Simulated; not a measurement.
## Ge started on an Al site next to H started in the widest void in wurtzite AlN, 97 atoms, charge 0

All numbers come from an electronic-structure code (PAW, plane waves, no spin–orbit coupling) at the single k point (¼, ¼, ¼) without its symmetry partners. The atoms were relaxed with PBEsol in a fixed cell; other functionals are single points on those atoms unless said otherwise. The valence top and gap of the host come from its small cell on a dense mesh, with the band extrema sought between the mesh points, lined up by the mean potential, PBEsol gap 4.09 eV, HSE06 gap 5.54 eV.

Cell: a = 9.341 Å, b = 10.787 Å, c = 9.967 Å, α = 90.00°, β = 90.00°, γ = 90.00°.

Nearest atoms after relaxation, from the placed atom (for vacancies from the middle of the vacant sites): N at 1.87 Å, N at 1.88 Å, N at 1.88 Å, N at 1.88 Å, H at 2.59 Å, Al at 3.05 Å, Al at 3.05 Å, Al at 3.08 Å.

Chemical potentials μ are those of reference phases of the elements at zero temperature by the same functional (the usual solids, diamond for C, grey Sn, and the molecules H2, N2, O2, F2, Cl2, Br2 and S8).

| functional | E(defect) − E(host) − Σ nμ + q·E_VBM (eV) | monopole (eV) | alignment (eV) | formation energy at E_F = VBM (eV) | moment (μB) | wall time, shared host |
| --- | --- | --- | --- | --- | --- | --- |
| PBEsol | 4.60 | 0.00 | 0.00 | 4.60 | 0 (no spin) | 34 s on NVIDIA H100 (relaxation) |
| HSE06 | 5.07 | 0.00 | 0.00 | 5.07 | 0 (no spin) | 52 s on NVIDIA H100 |

HSE06 one-electron levels near the gap (the ten most localised at most), from the host's valence top:

| level (eV) | spin | filling | atoms sharing it | element of the atom with most weight |
| --- | --- | --- | --- | --- |
| -0.24 | both | 2.00 | 33.9 | spread |
| -0.21 | both | 2.00 | 53.4 | spread |
| 1.23 | both | 2.00 | 6.1 | H |

All elements are taken at their own reference at once; growth conditions shift these energies, within the limits that competing phases set.

One k point and a cell of this size can leave errors of several tenths of an eV in such numbers.
